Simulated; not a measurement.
HgS:

```
CELL_PARAMETERS angstrom
3.71869 0.00000 0.00000
0.00000 3.71869 0.00000
0.00000 0.00000 3.71869
ATOMIC_POSITIONS crystal
Hg 0.00000 0.00000 0.00000
S 0.50000 0.50000 0.50000
```

The cell was built by a generator and needn't be a form met in nature.

```yaml
Program: an electronic-structure code
Task: relaxation of cell and atoms
Functional: HSE06
Potentials_or_basis: built-in PAW
Cutoff: "420 eV (not typed: the program's choice for these potentials)"
k_mesh: 4 × 4 × 4
Occupations: fermi-dirac, width 0.05 eV
Spin: no spin polarisation
```

At the start: volume 25.71 Å³/atom.

How do energy, volume and symmetry change on relaxing?

It ends after 8 steps and the volume is 19.94 Å³/atom (-22.5 %); space group Pm-3m (No. 221, to 0.05 Å).

The path:
| step | energy change (eV) | largest force (eV/Å) | volume (Å³) |
| --- | --- | --- | --- |
| 1 | 0.0000 | 0.0000 | 51.42 |
| 2 | -0.3774 | 0.0000 | 44.26 |
| 3 | -0.4429 | 0.0000 | 37.81 |
| 4 | -0.4708 | 0.0000 | 40.05 |
| 5 | -0.4710 | 0.0000 | 39.91 |
| 6 | -0.4672 | 0.0000 | 39.91 |
| 7 | -0.4672 | 0.0000 | 39.88 |
| 8 | -0.4672 | 0.0000 | 39.88 |

Final structure:
```cif
data_structure
_symmetry_space_group_name_H-M 'P 1'
_symmetry_Int_Tables_number 1
_cell_length_a 3.4164
_cell_length_b 3.4164
_cell_length_c 3.4164
_cell_angle_alpha 90.000
_cell_angle_beta 90.000
_cell_angle_gamma 90.000
_cell_volume 39.88
loop_
_atom_site_label
_atom_site_type_symbol
_atom_site_fract_x
_atom_site_fract_y
_atom_site_fract_z
_atom_site_occupancy
Hg1 Hg 0.00000 0.00000 0.00000 1
S1 S 0.50000 0.50000 0.50000 1
```

Caveat: the k mesh is coarse (spacing up to 0.42 Å⁻¹), so the values aren't converged, least of all with exact exchange; the volume moved by over 15 %; the plane-wave basis is chosen anew once the cell has moved, so the energies of steps on either side of that aren't comparable; the PAW data sets come from PBE, with cores solved anew for the run's functional, which leaves a small shift of forces and pressure.

The HSE06 cell relaxation behind this (2 atoms in its input) took 72 s of wall time on one NVIDIA H100 GPU, with 2 threads of AMD EPYC 7R13 (Zen 3). The host was shared, so the time is rough. The program was a development build.
